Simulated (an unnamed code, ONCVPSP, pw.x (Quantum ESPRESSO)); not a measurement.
Equation-of-state test of one ONCV potential (Mo)

* Element: Mo
* Generator: ONCVPSP 4.0.1.1 (patched build)
* Type: optimised norm-conserving Vanderbilt (ONCV)
* Functional: LDA (Perdew-Wang 92)
* Relativity: scalar-relativistic
* Frozen core: [Ar] 3d10
* Valence charge: 14
* Reference configuration: 4s2 4p6 4d5 5s1
* Partial waves: 4s+5s: rc 1.90 bohr, ncon 3, nbas 6, qcut 7 1/bohr, 2 projectors; 4p: rc 1.45 bohr, ncon 5, nbas 10, qcut 8.2 1/bohr, 2 projectors, debl 1.8 Ha; 4d: rc 2.15 bohr, ncon 4, nbas 9, qcut 8.2 1/bohr, 2 projectors, debl 2.5 Ha
* Local potential: polynomial inside 1.35 bohr (lpopt 4, dvloc0 6 Ha)
* Core correction: Teter function, fcfact 5, rcfact 1.06

Crystal test: bcc Mo in pw.x 7.5, no spin, 15³ k-points, Fermi–Dirac smearing 0.01 Ry, cutoffs 80/320 Ry. The reference is all-electron LAPW (unnamed code) with the same functional, mesh and smearing; V0 and B0 come from Birch–Murnaghan fits to the pressures at five volumes. Errors are pseudo minus all-electron; Δ is the rms difference of the E(V) curves that follow from these fits, minima aligned, over ±6 % about the mean V0. Mesh and smearing are coarse, so the numbers serve the comparison and aren't converged zero-temperature values; the lattice is a test structure that the element need not adopt.

All-electron: a0 = 3.113 Å (V0 = 15.08 Å³/atom), B0 = 291.6 GPa.

Task: How far does the potential miss the all-electron equation of state?

Result: mean pressure error (GPa): +1.15; a0 (Å): 3.117; a0 error (%): +0.13; B0 error (%): +0.2; Δ (meV/atom): 3.7.

| V (Å³/atom) | P all-electron (GPa) | P pseudo (GPa) |
| --- | --- | --- |
| 14.314 | 16.92 | 18.34 |
| 14.690 | 8.05 | 9.32 |
| 15.067 | 0.24 | 1.37 |
| 15.444 | -6.63 | -5.62 |
| 15.820 | -12.67 | -11.77 |

Task: At the middle volume, how do free energy and pressure move when the wave cutoff is lowered (ecutrho kept at four times it)?

Result:

```csv
cutoff (Ry),shift of F (meV/atom),shift of P (GPa)
36,+2230.2,-58.76
48,+470.8,-25.34
64,+13.9,-1.96
```

The run at the middle volume (120 k-points, 8 iterations) took about 15 s on one core of a shared host (Intel(R) Xeon(R) 6975P-C, 192 threads, 756 GiB, load 109).
